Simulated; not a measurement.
All numbers below come from DFT PBE, scalar-relativistic, plane waves, PAW. All cells share a 420 eV cutoff and Γ-centred k meshes spaced at most about 0.3 Å⁻¹ (about 0.25 or finer for metals, 2π included). No spin polarisation.

All energies are static (0 K, no zero-point motion).

Two forms of Ga3BiO4 were relaxed alike.

A.

```cif
data_structure
_symmetry_space_group_name_H-M 'I422'
_symmetry_Int_Tables_number 97
_cell_length_a 6.8002
_cell_length_b 6.8002
_cell_length_c 5.4708
_cell_angle_alpha 90.000
_cell_angle_beta 90.000
_cell_angle_gamma 90.000
_cell_volume 252.99
loop_
_atom_site_label
_atom_site_type_symbol
_atom_site_symmetry_multiplicity
_atom_site_Wyckoff_symbol
_atom_site_fract_x
_atom_site_fract_y
_atom_site_fract_z
_atom_site_occupancy
Ga1 Ga 4 c 0.00000 0.50000 0.00000 1
Ga2 Ga 2 b 0.00000 0.00000 0.50000 1
Bi1 Bi 2 a 0.00000 0.00000 0.00000 1
O1 O 8 j 0.14015 0.64015 0.25000 1
```

B.

```cif
data_structure
_symmetry_space_group_name_H-M 'P4/mmm'
_symmetry_Int_Tables_number 123
_cell_length_a 3.5903
_cell_length_b 3.5903
_cell_length_c 9.2148
_cell_angle_alpha 90.000
_cell_angle_beta 90.000
_cell_angle_gamma 90.000
_cell_volume 118.78
loop_
_atom_site_label
_atom_site_type_symbol
_atom_site_symmetry_multiplicity
_atom_site_Wyckoff_symbol
_atom_site_fract_x
_atom_site_fract_y
_atom_site_fract_z
_atom_site_occupancy
Ga1 Ga 2 g 0.00000 0.00000 0.78695 1
Ga2 Ga 1 c 0.50000 0.50000 0.00000 1
Bi1 Bi 1 d 0.50000 0.50000 0.50000 1
O1 O 4 i 0.00000 0.50000 0.86354 1
```

**Question.** Which is lower in energy, and by how much?

**Answer.** B is lower, by 50 meV/atom. A has space group I422 (No. 97), 15.8 Å³/atom and no gap on its mesh; B has space group P4/mmm (No. 123), 14.8 Å³/atom and no gap. Counting O atoms around Bi and Ga (those within 1.25 times the shortest such distance or 1.15 times the sum of covalent radii, 1.27 where that leaves under three; the shortest distance is added where it exceeds 1.18 times the sum of covalent radii; a slash parts the counts of unlike sites), A has Ga 4/8 from 3.0 Å, Bi 8 from 3.0 Å and B has Ga 4/8, Bi 8 from 3.8 Å. Both come from invented guesses. The lowest form computed isn't among them: it has space group I-42m (No. 121), 15.1 Å³/atom and lies 222 meV/atom below the best shown.

No dispersion correction is applied, so the spacing and binding between layers, chains or molecules are poorly described (P4/mmm), and this can change margins and order among such cells. Spin–orbit coupling, which can matter for Bi, is left out. Cells relaxed within their symmetry can be saddle points. Some structure types and database cells were kept out of the candidates from the start, so a known form may be missing.
